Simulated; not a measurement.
Level of theory: DFT PBE, scalar-relativistic, plane waves, PAW. Cutoff 420 eV, Γ-centred meshes of about 0.25 Å⁻¹ or finer for metals and 0.3 Å⁻¹ for insulators (2π included), Gaussian smearing. No spin polarisation.

Temperature and zero-point effects are left out.

Two forms of MgGa₂O₂ were relaxed alike.

A.

```yaml
crystal:
  lattice:
    - [-1.44457, 3.49524, 5.16026]
    - [1.44457, -3.49524, 5.16026]
    - [1.44457, 3.49524, -5.16026]
  atoms:
    - { symbol: Mg, position: [0.00000, 0.00000, 0.00000] }
    - { symbol: Ga, position: [0.28412, 0.28412, 0.00000] }
    - { symbol: Ga, position: [0.71588, 0.71588, 0.00000] }
    - { symbol: O, position: [0.13650, 0.63650, 0.50000] }
    - { symbol: O, position: [0.86350, 0.36350, 0.50000] }
```

B.

```yaml
crystal:
  lattice:
    - [7.46495, 0.00000, 0.00000]
    - [0.00000, 7.61888, 0.00000]
    - [0.00000, 0.00000, 2.89039]
  atoms:
    - { symbol: Mg, position: [0.50000, 0.50000, 0.00000] }
    - { symbol: Mg, position: [0.00000, 0.00000, 0.00000] }
    - { symbol: Ga, position: [0.38083, 0.14248, 0.00000] }
    - { symbol: Ga, position: [0.61916, 0.85752, 0.00000] }
    - { symbol: Ga, position: [0.88084, 0.35752, 0.00000] }
    - { symbol: Ga, position: [0.11916, 0.64248, 0.00000] }
    - { symbol: O, position: [0.54447, 0.68677, 0.50000] }
    - { symbol: O, position: [0.45553, 0.31323, 0.50000] }
    - { symbol: O, position: [0.04447, 0.81323, 0.50000] }
    - { symbol: O, position: [0.95553, 0.18677, 0.50000] }
```

Question: Which is lower in energy, and by how much?

Answer: B is lower, by 102 meV/atom. A has space group Immm (No. 71), 20.8 Å³/atom and a gap of 0.59 eV on its mesh; B has space group Pbam (No. 55), 16.4 Å³/atom and a gap of 0.37 eV. In A, Mg is surrounded by 4 O at 2.02 Å; around Ga lie 2 O at 2.10 Å; around O lie 2 Mg at 2.02 Å and 2 Ga at 2.10 Å. In B, around Mg lie 4 O at 2.06 Å and 2 Ga at 2.87 Å; Ga is surrounded by 2 O at 2.02 Å, 3 Ga at 2.81–2.89 Å and 1 Mg at 2.87 Å; O is surrounded by 2 Ga at 2.02 Å and 2 Mg at 2.06 Å. Both come from trial cells of a structure search, whose lowest cell (P-3m1, 14.0 Å³/atom) lies 150 meV/atom below the lower of the two.

Weakly bound directions are ill-defined at this level, which has no dispersion term (Immm), and this can change margins and order among such cells. Kohn–Sham gaps at this level usually fall short of measured ones. Small gaps are read on the mesh alone, and bands can cross between its points. Cells relaxed within their symmetry can be saddle points. Some structure types and database cells were kept out of the candidates from the start, so a known form may be missing.

Time and hardware: 3 of the runs behind this (PBE cell relaxation; inputs of 5 to 10 atoms) took 66 s to 7.4 min of wall time each, on one thread of Arm Neoverse V2. Launch command: `dft run input.yaml --threads 1 --pin off --max-ram 2560MiB --backend cpu --events-out ev --progress --plain --runs-dir out`. The hosts were shared, so the times are rough. The program was a development build.
